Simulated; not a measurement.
Phonon spectrum of Ti$_{2}$C

The calculation used DFT PBE, scalar-relativistic, plane waves, PAW. Cutoff 420 eV, 12×10×6 k-points (Γ-centred), Fermi-Dirac smearing of 0.15 eV. No spin polarisation. Phonons by linear response, acoustic sum rule imposed.

Relaxed structure:
```yaml
crystal:
  lattice:
    - [3.07640, 0.00000, 0.00000]
    - [0.00000, 4.27832, 0.00000]
    - [0.00000, 0.00000, 6.06294]
  atoms:
    - { symbol: Ti, position: [0.00000, 0.50000, 0.63168] }
    - { symbol: Ti, position: [0.00000, 0.50000, 0.10757] }
    - { symbol: Ti, position: [0.50000, 0.00000, 0.36832] }
    - { symbol: Ti, position: [0.50000, 0.00000, 0.89243] }
    - { symbol: C, position: [0.50000, 0.50000, 0.86313] }
    - { symbol: C, position: [0.00000, 0.00000, 0.13687] }
```

It was reached by relaxing an invented guess, and it needn't be the stable form of this composition. In a metal, frequencies and elastic constants depend on the k mesh and the smearing, soft modes and shear constants most. The q mesh is coarse, so values between its points are rough.

Force constants from linear response on a 2×2×1 q mesh.

**Question.** Is the structure dynamically stable on this mesh?

**Answer.** Yes, on this mesh: no mode is imaginary.

**Question.** Give the frequencies (cm⁻¹; i marks imaginary ones) at the irreducible q points, in fractions of the reciprocal vectors.

**Answer.**
```tsv
q	star	frequencies
0.000 0.000 0.000	1	0 0 0 158 195 210 233 239 280 306 320 323 551 560 605 607 617 625
0.000 -0.500 0.000	1	138 138 165 165 173 173 249 249 282 282 350 350 555 555 611 611 619 619
-0.500 0.000 0.000	1	193 193 200 200 232 232 250 250 274 274 313 313 566 566 597 597 644 644
-0.500 -0.500 0.000	1	154 154 212 212 229 229 263 263 291 291 348 348 568 568 593 593 641 641
```

Timing: the PBE phonon run behind this took 7.1 min of wall time on 4 threads of Arm Neoverse V2, with a peak memory of 1.8 GiB. Launch command: `dft run input.yaml --threads 4 --pin off --max-ram 8192MiB --backend cpu --events-out ev --progress --plain --runs-dir out`. The host was shared, and the program was a development build.
